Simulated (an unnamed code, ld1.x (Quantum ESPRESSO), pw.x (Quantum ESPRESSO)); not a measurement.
Equation-of-state test of one TM potential (manganese)

manganese, norm-conserving Troullier–Martins (Kleinman–Bylander form), made with ld1.x (Quantum ESPRESSO) 7.5 (PBE, scalar-relativistic). Core [Ar], reference 3d5 4s1.5 4p0 (charge +0.5). Waves: 4p (bound, empty): rc 2.95 bohr; 3d (bound): rc 2.00 bohr; 4s (bound): rc 1.80 bohr. Local part: the s channel. Core correction: a·sin(br)/r model core inside 0.80 bohr.

Crystal test: fcc Mn in pw.x 7.5, no spin, 16³ k-points, Fermi–Dirac smearing 0.01 Ry, cutoffs 135/540 Ry. The reference is all-electron LAPW (unnamed code) with the same functional, mesh and smearing; V0 and B0 come from Birch–Murnaghan fits to the pressures at five volumes. Errors are pseudo minus all-electron; Δ is the rms difference of the E(V) curves that follow from these fits, minima aligned, over ±6 % about the mean V0. Mesh and smearing are coarse, so the numbers serve the comparison and aren't converged zero-temperature values; the lattice is a test structure that the element need not adopt. Spin polarisation and strong correlation are left out, which matters for this element.

All-electron: a0 = 3.506 Å (V0 = 10.77 Å³/atom), B0 = 276.5 GPa.

**Question.** How far does the potential miss the all-electron equation of state?

**Answer.** mean pressure error (GPa): +16.16. The pressure does not cross zero within the volumes sampled, so no fit is given. The largest radius (2.95 bohr) exceeds half the bond length (2.34 bohr), so the spheres overlap, which is one possible source of error among others. This is a poor potential for the solid.

```tsv
V (Å³/atom)	P all-electron (GPa)	P pseudo (GPa)
10.233	15.96	35.22
10.503	7.46	25.01
10.772	0.05	16.05
11.041	-6.42	8.19
11.311	-12.07	1.29
```

**Question.** At the middle volume, how do free energy and pressure move when the wave cutoff is lowered (ecutrho kept at four times it)?

**Answer.**

| cutoff (Ry) | shift of F (meV/atom) | shift of P (GPa) |
| --- | --- | --- |
| 61 | +271.0 | -33.46 |
| 81 | +17.3 | +0.05 |
| 108 | +9.9 | -0.34 |

Input at the middle volume:

```
&control
  calculation='scf', prefix='x', pseudo_dir='./', outdir='./tmp', tstress=.true., disk_io='low'
/
&system
  ibrav=0, nat=1, ntyp=1, ecutwfc=135, ecutrho=540, nbnd=11,
  occupations='smearing', smearing='fd', degauss=0.01
/
&electrons
  conv_thr=1e-09, mixing_beta=0.4, electron_maxstep=70
/
ATOMIC_SPECIES
Mn 1.0 Mn.UPF
CELL_PARAMETERS angstrom
  0.00000000 1.75289317 1.75289317
  1.75289317 0.00000000 1.75289317
  1.75289317 1.75289317 0.00000000
ATOMIC_POSITIONS crystal
Mn 0.0000 0.0000 0.0000
K_POINTS automatic
16 16 16 0 0 0
```

```bash
pw.x < Mn.scf.in > Mn.scf.out
```

Lines of the output:

```
Message from routine setup:
     using ibrav=0 with symmetry is DISCOURAGED, use correct ibrav instead
     lattice parameter (alat)  =       4.6846  a.u.
     unit-cell volume          =      72.6931 (a.u.)^3
     number of electrons       =         7.00
     number of Kohn-Sham states=           11
     kinetic-energy cutoff     =     135.0000  Ry
     charge density cutoff     =     540.0000  Ry
     scf convergence threshold =      1.0E-09
     Exchange-correlation= PBE
     number of k points=   145  Fermi-Dirac smearing, width (Ry)=  0.0100
     iteration #  1     ecut=   135.00 Ry     beta= 0.40
     total energy              =     -44.89621991 Ry
     estimated scf accuracy    <       0.38479148 Ry
     iteration #  2     ecut=   135.00 Ry     beta= 0.40
     total energy              =     -44.96583974 Ry
     estimated scf accuracy    <       0.00107261 Ry
     iteration #  3     ecut=   135.00 Ry     beta= 0.40
     c_bands:  1 eigenvalues not converged
     total energy              =     -44.96634702 Ry
     estimated scf accuracy    <       0.00024903 Ry
     iteration #  4     ecut=   135.00 Ry     beta= 0.40
     total energy              =     -44.96635513 Ry
     estimated scf accuracy    <       0.00001501 Ry
     iteration #  5     ecut=   135.00 Ry     beta= 0.40
     total energy              =     -44.96635836 Ry
     estimated scf accuracy    <       0.00000008 Ry
     iteration #  6     ecut=   135.00 Ry     beta= 0.40
     total energy              =     -44.96635839 Ry
     estimated scf accuracy    <       0.00000018 Ry
     iteration #  7     ecut=   135.00 Ry     beta= 0.40
     the Fermi energy is    14.9138 ev
!    total energy              =     -44.96635842 Ry
     estimated scf accuracy    <          2.8E-10 Ry
     smearing contrib. (-TS)   =      -0.00658394 Ry
     The total energy is F=E-TS. E is the sum of the following terms:
     one-electron contribution =      11.18398181 Ry
     hartree contribution      =       3.19694544 Ry
     xc contribution           =     -25.42990107 Ry
     ewald contribution        =     -33.91080065 Ry
     convergence has been achieved in   7 iterations
          total   stress  (Ry/bohr**3)                   (kbar)     P=      160.50
```

The run at the middle volume (145 k-points, 7 iterations) took about 16 s on one core of a shared host (Intel(R) Xeon(R) 6975P-C, 192 threads, 378 GiB, load 76).
